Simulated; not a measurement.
**Gaps and volumes of ordered Ga(P,As) (zincblende)**

Small ordered supercells, each relaxed with r2SCAN in a plane-wave code; x is the share of As. They stand for particular orderings, not for the random alloy. The cells were built from prototypes, so some may not be known phases; spin polarisation is off.

- Ga4AsP3 (I-42m, 8 atoms): space group I-42m (No. 121), tetragonal; a = 5.504 Å, c = 11.006 Å in the conventional setting, 20.84 Å³ an atom. P has 4 Ga at 2.37 Å; Ga has 3 P at 2.36–2.37 Å and 1 As at 2.43 Å; P has 4 Ga at 2.36 Å; As has 4 Ga at 2.43 Å.
- Ga2AsP (R3m, 4 atoms): space group R3m (No. 160), trigonal; conventional cell a = 3.930 Å, c = 19.260 Å, 21.47 Å³ an atom. P has 4 Ga at 2.36–2.39 Å; As has 4 Ga at 2.42–2.45 Å; Ga has 3 P at 2.39 Å and 1 As at 2.45 Å; Ga has 1 P at 2.36 Å and 3 As at 2.42 Å.
- Ga2AsP (P-4m2, 8 atoms): the symmetry is P-4m2 (No. 115, tetragonal); a = 3.932 Å, c = 11.104 Å in the conventional setting, 21.46 Å³ an atom. P is surrounded by 4 Ga at 2.38 Å; Ga is surrounded by 4 P at 2.38 Å; Ga is surrounded by 2 P at 2.38 Å and 2 As at 2.44 Å; As is surrounded by 4 Ga at 2.43–2.44 Å; Ga is surrounded by 4 As at 2.43 Å.
- Ga4As3P (R3m, 8 atoms): the symmetry is R3m (No. 160, trigonal); conventional cell a = 3.970 Å, c = 38.866 Å, 22.10 Å³ an atom. Around P lie 4 Ga at 2.36–2.41 Å; around As lie 4 Ga at 2.44–2.45 Å; around Ga lie 3 P at 2.41 Å and 1 As at 2.45 Å; around Ga lie 4 As at 2.44–2.45 Å; around Ga lie 1 P at 2.36 Å and 3 As at 2.44 Å.
- Ga4As3P (I-42m, 8 atoms): space group I-42m (No. 121), tetragonal; conventional cell a = 5.612 Å, c = 11.221 Å, 22.09 Å³ an atom. P has 4 Ga at 2.38 Å; Ga has 1 P at 2.38 Å and 3 As at 2.44–2.46 Å; As has 4 Ga at 2.44 Å; As has 4 Ga at 2.46 Å.

d is direct, i indirect.
```json
{"cell": "GaP (zincblende)", "x": "0", "volume (Å³/atom)": "20.24", "gap, PBE (eV)": "–", "gap, r2SCAN (eV)": "1.84 i (Γ → Γ–X (0.85))", "gap, HSE06 (eV)": "2.26 i (Γ → Γ–X (0.85))"}
{"cell": "Ga4AsP3 (I-42m, 8 atoms)", "x": "0.250", "volume (Å³/atom)": "20.84", "gap, PBE (eV)": "1.45 i (Γ → M)", "gap, r2SCAN (eV)": "1.70 i (Γ → M)", "gap, HSE06 (eV)": "2.07 i (Γ → M)"}
{"cell": "Ga2AsP (R3m, 4 atoms)", "x": "0.500", "volume (Å³/atom)": "21.47", "gap, PBE (eV)": "1.00 d (Γ)", "gap, r2SCAN (eV)": "1.46 d (Γ)", "gap, HSE06 (eV)": "–"}
{"cell": "Ga2AsP (P-4m2, 8 atoms)", "x": "0.500", "volume (Å³/atom)": "21.46", "gap, PBE (eV)": "1.08 d (Γ)", "gap, r2SCAN (eV)": "1.59 d (Γ)", "gap, HSE06 (eV)": "2.02 d (Γ)"}
{"cell": "Ga4As3P (R3m, 8 atoms)", "x": "0.750", "volume (Å³/atom)": "22.10", "gap, PBE (eV)": "0.72 d (Γ)", "gap, r2SCAN (eV)": "1.20 d (Γ)", "gap, HSE06 (eV)": "1.63 d (Γ)"}
{"cell": "Ga4As3P (I-42m, 8 atoms)", "x": "0.750", "volume (Å³/atom)": "22.09", "gap, PBE (eV)": "0.79 d (Γ)", "gap, r2SCAN (eV)": "1.29 d (Γ)", "gap, HSE06 (eV)": "1.69 d (Γ)"}
{"cell": "GaAs (zincblende)", "x": "1", "volume (Å³/atom)": "22.74", "gap, PBE (eV)": "0.47 d (Γ)", "gap, r2SCAN (eV)": "0.96 d (Γ)", "gap, HSE06 (eV)": "1.36 d (Γ)"}
```

Against the straight line between the end members the volume departs by -0.1 % (Ga4AsP3 (I-42m, 8 atoms)), -0.1 % (Ga2AsP (R3m, 4 atoms)), -0.1 % (Ga2AsP (P-4m2, 8 atoms)), -0.1 % (Ga4As3P (R3m, 8 atoms)), -0.1 % (Ga4As3P (I-42m, 8 atoms)).

Spin-orbit coupling is left out.

Where an edge lies off the special points, it is a point of the mesh or the k point where a search put PBE's edge or least direct gap, reused for the other functionals, whose own edges may lie a little apart; PBE's own value is read along its path and can be a few hundredths of an eV high.

The meshes of the hybrids are coarse, so their gaps aren't converged to the digits shown.

Time and hardware: 36 timed runs behind this (inputs of 2 to 8 atoms) needed 1.1 s to 5 min of wall time each (median 29 s), on 2 to 4 threads of various AMD EPYC, Arm Neoverse and Intel Xeon processors, plus one NVIDIA H100 GPU for one of the runs. Of these: r2SCAN single point (7 runs), 1.5 to 45 s each on 2 to 4 threads; PBE band structure (7 runs), 1.1 to 30 s each on 2 to 4 threads; PBE relaxation (7 runs), 3.4 s to 1.8 min each on 2 to 4 threads; r2SCAN relaxation (7 runs), 4.4 s to 1.8 min each on 2 to 4 threads; HSE06 single point (6 runs), 16 s to 5 min each on 2 to 4 threads, plus one NVIDIA H100 GPU for one of the runs. Launch command of the longest: `dft run input.yaml --threads 4 --pin off --max-ram 6451MiB --backend cpu --events-out ev --progress --plain --runs-dir out`. Each time covers all that its run computed. The hosts were shared, so the times are rough. The program was a development build.
